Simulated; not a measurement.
## Is this SiC4 structure a true minimum?

It was reached by relaxing an invented guess, and it needn't be the stable form of this composition.

Method: DFT PBE, scalar-relativistic, plane waves, PAW. Cutoff 420 eV; k points 10×10×8 on the computed 5-atom cell (Γ-centred); Gaussian smearing, width 0.10 eV; no spin polarisation.

The cell below (5 atoms, space group P4mm (No. 99)) is relaxed within its symmetry.

```
Si C
1.0
     3.54696    0.00000    0.00000
     0.00000    3.54696    0.00000
     0.00000    0.00000    5.62382
Si C
1 4
Direct
  0.00000 0.00000 0.63891
  0.00000 0.29599 0.95252
  0.70401 0.00000 0.95252
  0.00000 0.70401 0.95252
  0.29599 0.00000 0.95252
```

For the test a repeat of it with 10 atoms (edges 3.55, 5.62, 7.09 Å) was strained at random (σ = 1.5 % a component), the atoms were moved at random (σ = 0.10 Å), and all was relaxed again on a coarse 6×4×4 mesh (in the run’s order of axes) with 0.20 eV smearing, with no symmetry imposed.

No dispersion correction is applied, so the spacing and binding between layers, chains or molecules are poorly described.

**Question.** Does it come back?

**Answer.** It returns, within 1 meV/atom of the unmoved cell on that mesh and with the same symmetry when read at 0.1 Å (P1 at 0.01 Å, so small strains and shifts remain). So it is stable against the distortions that fit this cell and that this random move excites. Modes that don't fit the cell aren't tested. Another cell of SiC4 relaxed alike, in Pmna, lies 276 meV/atom lower, so this cell isn't the stable form at this level.

Wall-clock times, where recorded: PBE single point (10 atoms), 16 s; PBE cell relaxation (3 runs, 5 to 10 atoms), 33 s to 4.7 min each. They ran on one thread of Arm Neoverse V1. Launch command: `dft run input.yaml --threads 1 --pin off --max-ram 2560MiB --backend cpu --events-out ev --progress --plain --runs-dir out`. Each time covers all that its run computed. The hosts were shared, and the program was a development build.
